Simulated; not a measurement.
## SiO2: a layer's gap in an electric field

A free-standing slab of SiO2, 3 atoms in a cell of 2.689 × 2.689 Å, 1.84 Å thick (1T type), built from a prototype, its stability not tested in these runs. The program: PBE+D3(BJ), PAW, 420 eV, 9×9×1 mesh. A field x is applied in the vacuum along the normal, atoms held; the gap is the least over mesh and band path.

| x (V/Å) | gap y (eV) |
| --- | --- |
| -0.20 | 6.705 |
| 0.10 | 6.714 |
| 0.20 | 6.705 |
| 0.35 | ? |

Problem. Fit y = E0 + c1 x + c2 x² to the other rows, say what c1 and c2 tell, and predict the missing gap.

Solution. As many rows as coefficients, so the curve passes through them. y = 6.7170 + 0 x − 0.30000 x². The linear term is near zero, as for a layer whose two sides are alike; the quadratic term, -0.30 eV per (V/Å)², is the second-order Stark shift of the two edges, less one from the other; with three rows at these digits it is good to about 0.03. At x = 0.35 the fit asked for gives 6.680 eV. The run gave 6.673 eV, so the fit is 0.007 eV too high, small in itself but 17 % of the span of the series.

Semilocal functionals give gaps under the measured ones; changes of the gap mostly carry over better.

Time and hardware: 4 timed runs behind this (PBE+D3(BJ) single point; inputs of 3 atoms) took 4.4 to 5.2 s of wall time each, on one thread (processor not recorded). The program was a development build.
